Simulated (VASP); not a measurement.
# GeSe (Pnma) in VASP: relaxation of cell and atoms with rev-vdW-DF2

Aim: the relaxation of cell and atoms of GeSe with rev-vdW-DF2.

Program: VASP 6.6.1. These are calculated values, not measurements. Logs are shortened: lines on timing, memory, paths and dates and some standing lists are left out, and cuts for length are marked.

**1. The structure**

The structure is orthorhombic, space group Pnma (No. 62). Conventional cell: a = 10.801 Å, b = 3.963 Å, c = 4.218 Å, α = 90.00°, β = 90.00°, γ = 90.00°. Ge (site symmetry m) has 3 Se at 2.55 to 2.68 Å as nearest neighbours. Around Se (site symmetry m) lie 3 Ge at 2.55 to 2.68 Å.

The cell was built by a generator and needn't be a form met in nature.

**2. Relaxation of cell and atoms, rev-vdW-DF2**

INCAR reads:

```
SYSTEM = GeSe
PREC = Accurate
ENCUT = 600
EDIFF = 1E-6
ISMEAR = 0
SIGMA = 0.03
LREAL = .False.
LASPH = .True.
NELM = 80
ALGO = Normal
ISIF = 3
LWAVE = .False.
LCHARG = .False.
GGA = MK
LUSE_VDW = .True.
AGGAC = 0.0
PARAM1 = 0.1234
PARAM2 = 0.711357
ZAB_VDW = -1.8867
IBRION = 2
NSW = 90
EDIFFG = -0.01
KPAR = 2
```

KPOINTS reads:

```
regular mesh
0
Gamma
  4 8 8
  0 0 0
```

POSCAR reads:

```
GeSe
1.0
   10.8005883700      0.0000000000      0.0000000000
    0.0000000000      3.9627377700      0.0000000000
    0.0000000000      0.0000000000      4.2180931800
Ge Se
4 4
Direct
    0.1230000000      0.2500000000      0.0910000000
    0.3770000000      0.7500000000      0.5910000000
    0.6230000000      0.2500000000      0.4090000000
    0.8770000000      0.7500000000      0.9090000000
    0.3570000000      0.2500000000      0.0160000000
    0.1430000000      0.7500000000      0.5160000000
    0.8570000000      0.2500000000      0.4840000000
    0.6430000000      0.7500000000      0.9840000000
```

Potentials or basis: VASP PAW PBE potentials, release 64 (Ge_d, Se).

Run with:

```console
> cat potpaw_PBE.64/Ge_d/POTCAR potpaw_PBE.64/Se/POTCAR > POTCAR
> mpirun -np 2 vasp_std > vasp.out
```

OUTCAR:

```text
SYSTEM = GeSe
   PREC = Accurate
   ENCUT = 600
   EDIFF = 1E-6
   ISMEAR = 0
   LREAL = .False.
   LASPH = .True.
   NELM = 80
   ISIF = 3
   GGA = MK
   IBRION = 2
   NSW = 90
   EDIFFG = -0.01

 ion  position               nearest neighbor table
   1  0.123  0.250  0.091-   5 2.55   6 2.68   6 2.68
   2  0.377  0.750  0.591-   6 2.55   5 2.68   5 2.68
   3  0.623  0.250  0.409-   7 2.55   8 2.68   8 2.68
   4  0.877  0.750  0.909-   8 2.55   7 2.68   7 2.68
   5  0.357  0.250  0.016-   1 2.55   2 2.68   2 2.68
   6  0.143  0.750  0.516-   2 2.55   1 2.68   1 2.68
   7  0.857  0.250  0.484-   3 2.55   4 2.68   4 2.68
   8  0.643  0.750  0.984-   4 2.55   3 2.68   3 2.68

  LATTYP: Found a simple orthorhombic cell.
 ALAT       =     3.9627377700
 B/A-ratio  =     1.0644391390
 C/A-ratio  =     2.7255369890

  Lattice vectors:

 A1 = (   0.0000000000,   3.9627377700,   0.0000000000)
 A2 = (   0.0000000000,   0.0000000000,   4.2180931800)
 A3 = (  10.8005883700,   0.0000000000,   0.0000000000)

Analysis of symmetry for initial positions (statically):
=====================================================================
 Subroutine PRICEL returns:
 Original cell was already a primitive cell.

 Routine SETGRP: Setting up the symmetry group for a
 simple orthorhombic supercell.

 Subroutine GETGRP returns: Found  8 space group operations
 (whereof  2 operations were pure point group operations)
 out of a pool of  8 trial point group operations.

The static configuration has the point symmetry S_2 .
 The point group associated with its full space group is D_2h.

Analysis of symmetry for dynamics (positions and initial velocities):
=====================================================================
 Subroutine PRICEL returns:
 Original cell was already a primitive cell.

 Routine SETGRP: Setting up the symmetry group for a
 simple orthorhombic supercell.

 Subroutine GETGRP returns: Found  8 space group operations
 (whereof  2 operations were pure point group operations)
 out of a pool of  8 trial point group operations.

The dynamic configuration has the point symmetry S_2 .
 The point group associated with its full space group is D_2h.

 Subroutine INISYM returns: Found  8 space group operations
 (whereof  2 operations are pure point group operations),
 and found     1 'primitive' translations

----------------------------------------------------------------------------------------

                                     Primitive cell

  volume of cell :     180.5340

  direct lattice vectors                    reciprocal lattice vectors
    10.800588370  0.000000000  0.000000000     0.092587549  0.000000000  0.000000000
[... 115 lines left out ...]
   IALGO  =     38    algorithm
   IMIX   =      4    mixing-type and parameters
     AMIX     =   0.40;   BMIX     =  1.00
     AMIX_MAG =   1.60;   BMIX_MAG =  1.00
  volume/ion in A,a.u.               =      22.57       152.29
  Fermi-wavevector in a.u.,A,eV,Ry     =   1.248107  2.358580 21.194766  1.557771
  Thomas-Fermi vector in A             =   2.382209
   LORBIT       =      0    0 simple, 1 ext, 2 COOP (PROOUT), +10 PAW based schemes
   GGA     = MK    functional components
   LHFCALC =     F    Hartree Fock is set to
   AEXX    =    0.0000 exact exchange contribution
   IVDW_NL    =     1    kernel type
   BPARAM     = 6.3000
   IVDW    =     0    specifies the selected vdW correction
   LEPSILON=     F    determine dielectric tensor
   LRPA    =     F    only Hartree local field effects (RPA)
 conjugate gradient relaxation of ions
 non-spin polarized calculation
 Gauss-broadening in eV      SIGMA  =   0.03
  energy-cutoff  :      600.00
  volume of cell :      180.53
 maximum number of plane-waves:      6064
 NGX is ok and might be reduce to    90
   NGX = 43   NGY = 15   NGZ = 17

--------------------------------------- Ionic step        1  -------------------------------------------

 number of electron      80.0000006 magnetization

 Free energy of the ion-electron system (eV)
  ---------------------------------------------------
  ext. energy  EPLUGINS =         0.00000000
  ---------------------------------------------------
  free energy    TOTEN  =       -16.60938156 eV

  energy without entropy =      -16.60938156  energy(sigma->0) =      -16.60938156

------------------------ aborting loop because EDIFF is reached ----------------------------------------

  FORCE on cell =-STRESS in cart. coord.  units (eV):
  Direction    XX          YY          ZZ          XY          YZ          ZX
  --------------------------------------------------------------------------------------
  -------------------------------------------------------------------------------------
  Total        2.4322033     -0.6670414     -0.4277957      0.0000000      0.0000000      0.0000000
  in kB       21.5849747     -5.9197653     -3.7965406      0.0000000      0.0000000      0.0000000
  external PRESSURE =       3.9562230 kB  Pullay stress =       0.0000000 kB
[... 115 lines left out ...]
  energy  without entropy=      -16.6503327073  energy(sigma->0) =      -16.65033271

Total vdW correction in eV:     13.2255662

 E-fermi :   4.6068     XC(G=0): -10.0315

 val. band max:        4.4073022097   @ k =   0.0000   0.0000   0.3750
 cond. band min:       4.7341305392   @ k =   0.0000   0.0000   0.1250
 fundamental gap:      0.3268283295
 Fermi energy:         4.6067965140

 k-point     1 :       0.0000    0.0000    0.0000
  band No.  band energies     occupation
      1     -20.3377      2.00000
      2     -20.3366      2.00000
      3     -20.3359      2.00000
      4     -20.3353      2.00000
      5     -20.3352      2.00000
      6     -20.3340      2.00000
[... 1213 lines left out ...]
     47       7.6940      0.00000
     48       7.6940      0.00000

 [... further k-points ...]

[... ionic steps 4 to 24 ...]

--------------------------------------- Ionic step       25  -------------------------------------------

 number of electron      80.0000060 magnetization

------------------------ aborting loop because EDIFF is reached ----------------------------------------
[... 83 lines left out ...]
--------------------------------------- Ionic step       27  -------------------------------------------

 number of electron      80.0000069 magnetization

 Free energy of the ion-electron system (eV)
  ---------------------------------------------------
  ext. energy  EPLUGINS =         0.00000000
  ---------------------------------------------------
  free energy    TOTEN  =       -16.69758886 eV

  energy without entropy =      -16.69758886  energy(sigma->0) =      -16.69758886

 E-fermi :   4.1677     XC(G=0):  -9.8863

 val. band max:        4.0266824907   @ k =   0.0000   0.0000   0.3750
 cond. band min:       4.7020559358   @ k =   0.0000   0.0000   0.0000
 fundamental gap:      0.6753734451
 Fermi energy:         4.1676787037

 k-point     1 :       0.0000    0.0000    0.0000
  band No.  band energies     occupation
      1     -20.5622      2.00000
      2     -20.5602      2.00000
      3     -20.5593      2.00000
      4     -20.5581      2.00000
      5     -20.5580      2.00000
      6     -20.5580      2.00000
[... 1254 lines left out ...]
  energy  without entropy=      -16.6975888564  energy(sigma->0) =      -16.69758886

Total vdW correction in eV:     13.3823137

 reached required accuracy - stopping structural energy minimisation
```

OSZICAR:

```text
N       E                     dE             d eps       ncg     rms          rms(c)
DAV:   1     0.100281706409E+04    0.10028E+04   -0.39248E+04  9160   0.387E+03
DAV:   2     0.181437552005E+03   -0.82138E+03   -0.78955E+03  7208   0.111E+03
DAV:   3    -0.361735890783E+00   -0.18180E+03   -0.17368E+03  8176   0.248E+02
[... 214 lines left out ...]
       N       E                     dE             d eps       ncg     rms          rms(c)
DAV:   1    -0.166974115138E+02    0.12884E-03   -0.12362E-01  9024   0.181E+00    0.315E-02
DAV:   2    -0.166975901697E+02   -0.17866E-03   -0.18723E-03 10208   0.265E-01    0.164E-02
DAV:   3    -0.166975900359E+02    0.13382E-06   -0.21305E-05  9264   0.287E-02    0.127E-02
DAV:   4    -0.166975887924E+02    0.12434E-05   -0.30124E-06  6704   0.113E-02    0.274E-03
DAV:   5    -0.166975888564E+02   -0.63943E-07   -0.13351E-06  4232   0.818E-03
  27 F= -.16697589E+02 E0= -.16697589E+02  d E =-.150271E-03
```

Run time: 74 min. Hardware: 2 MPI ranks of Intel Xeon 6975P-C (Granite Rapids), shared host; peak memory 1.2 GiB.

Results:

```yaml
Free_energy: -16.6976 eV
Relaxed_volume: 23.49 Å³/atom
Relaxed_cell: a = 10.977 Å, b = 3.883 Å, c = 4.408 Å, α = 90.00°, β = 90.00°, γ = 90.00°
Space_group_after_relaxing_to_0.05_Å: Pnma (No. 62)
Energy_gained_by_relaxing: 11.0 meV/atom
Ionic_steps: 27
Pressure_after_relaxing: 0.0 GPa
Largest_force_after_relaxing: 0.006 eV/Å
Band_gap_on_the_k_mesh: 0.68 eV, indirect (least direct gap 0.87 eV)
```

Forces in eV/Å, atoms in the order of the input:
```
Ge   0.004  0.000  0.003
Ge  -0.004  0.000  0.003
Ge   0.004  0.000 -0.003
Ge  -0.004  0.000 -0.003
Se  -0.002  0.000  0.006
Se   0.002  0.000  0.006
Se  -0.002  0.000 -0.006
Se   0.002  0.000 -0.006
```

The path:
| step | energy change (eV) | largest force (eV/Å) | pressure (GPa) | volume (Å³) |
| --- | --- | --- | --- | --- |
| 1 | 0.0000 | 0.2773 | 0.40 | 180.53 |
| 2 | -0.0389 | 0.2097 | 0.06 | 181.97 |
| 3 | -0.0410 | 0.2121 | 0.02 | 182.40 |
| 4 | -0.0572 | 0.1293 | 0.26 | 182.91 |
| 5 | -0.0665 | 0.1219 | 0.94 | 184.28 |
| 6 | -0.0693 | 0.0478 | 0.63 | 183.83 |
| 7 | -0.0798 | 0.0091 | -0.09 | 187.35 |
| 8 | -0.0799 | 0.0120 | -0.14 | 187.63 |
| 9 | -0.0830 | 0.0184 | -0.08 | 187.72 |
| 10 | -0.0851 | 0.0288 | 0.00 | 187.83 |
| 11 | -0.0852 | 0.0334 | 0.05 | 187.87 |
| 12 | -0.0856 | 0.0271 | -0.06 | 188.26 |
| 13 | -0.0857 | 0.0259 | -0.12 | 188.48 |
| 14 | -0.0859 | 0.0236 | -0.09 | 188.46 |
| 15 | -0.0865 | 0.0196 | -0.10 | 188.40 |
| 16 | -0.0870 | 0.0286 | 0.03 | 188.26 |
| 17 | -0.0872 | 0.0217 | 0.00 | 188.33 |
| 18 | -0.0876 | 0.0201 | -0.10 | 188.54 |
| 19 | -0.0879 | 0.0165 | -0.05 | 188.28 |
| 20 | -0.0880 | 0.0152 | 0.01 | 188.14 |
| 21 | -0.0881 | 0.0152 | 0.05 | 187.85 |
| 22 | -0.0881 | 0.0148 | 0.00 | 187.95 |
| 23 | -0.0881 | 0.0151 | 0.06 | 187.88 |
| 24 | -0.0881 | 0.0149 | 0.01 | 187.92 |
| 25 | -0.0881 | 0.0150 | 0.04 | 187.90 |
| 26 | -0.0882 | 0.0105 | 0.01 | 187.90 |
| 27 | -0.0882 | 0.0059 | -0.02 | 187.90 |

Final structure:
```yaml
crystal:
  lattice:
    - [10.97745, 0.00000, 0.00000]
    - [0.00000, 3.88303, 0.00000]
    - [0.00000, 0.00000, 4.40817]
  atoms:
    - { symbol: Ge, position: [0.12279, 0.25000, 0.11110] }
    - { symbol: Ge, position: [0.37721, 0.75000, 0.61110] }
    - { symbol: Ge, position: [0.62279, 0.25000, 0.38890] }
    - { symbol: Ge, position: [0.87721, 0.75000, 0.88890] }
    - { symbol: Se, position: [0.35459, 0.25000, 0.00228] }
    - { symbol: Se, position: [0.14541, 0.75000, 0.50228] }
    - { symbol: Se, position: [0.85459, 0.25000, 0.49772] }
    - { symbol: Se, position: [0.64541, 0.75000, 0.99772] }
```

Caveat: the PAW data sets were made with another functional, which shifts forces and pressure a little. A k mesh can miss the band edges.
